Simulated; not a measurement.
Notes on NiS$_{2}$

```yaml
crystal:
  lattice:
    - [1.53581, -2.66011, 0.00000]
    - [-1.53581, 0.88670, 5.97801]
    - [-1.53581, -2.66011, 0.00000]
  atoms:
    - { symbol: Ni, position: [0.00000, 0.00000, 0.00000] }
    - { symbol: S, position: [0.50000, 0.75000, 0.75000] }
    - { symbol: S, position: [0.83400, 0.25100, 0.58300] }
```

Method: PBE, spin-orbit coupling; PAW, plane waves to 420 eV, 7×7×7 Γ-centred mesh, cold occupations (width 0.0565 eV), atoms fixed.

The state carries no moments; the state need not be the lowest.

**Charges.** Bader charges in e: Ni +0.60, S -0.30. In the mean Ni gives up most and S takes most.
**Forces.** The largest is on S2: 0.91 eV/Å, components (0.00, 0.00, 0.91). It makes 50° with the line to a nearest neighbour, Ni1 at 2.32 Å.
**At the Fermi level.** It is a metal, with about 2.5 states/eV a cell as the mean within 0.25 eV of the Fermi level, mostly S p (59 %) and Ni d (37 %).
**Stress.** The pressure is -0.9 GPa (compression positive), so with the atoms held at these fractions the cell would first shrink; the forces are large, so a full relaxation may end otherwise. The principal stresses -7.5, 2.4, 2.4 GPa differ, so its shape would change too.

Origin: a known structure type with other elements, at an estimated volume, so it need not be a known compound. Caveats: the k mesh is coarse if the cell is a metal; the SCF threshold is loose for a stress.

The run behind this (3 atoms in its input) took 2.8 min on 2 threads (processor not recorded). The program was a development build.
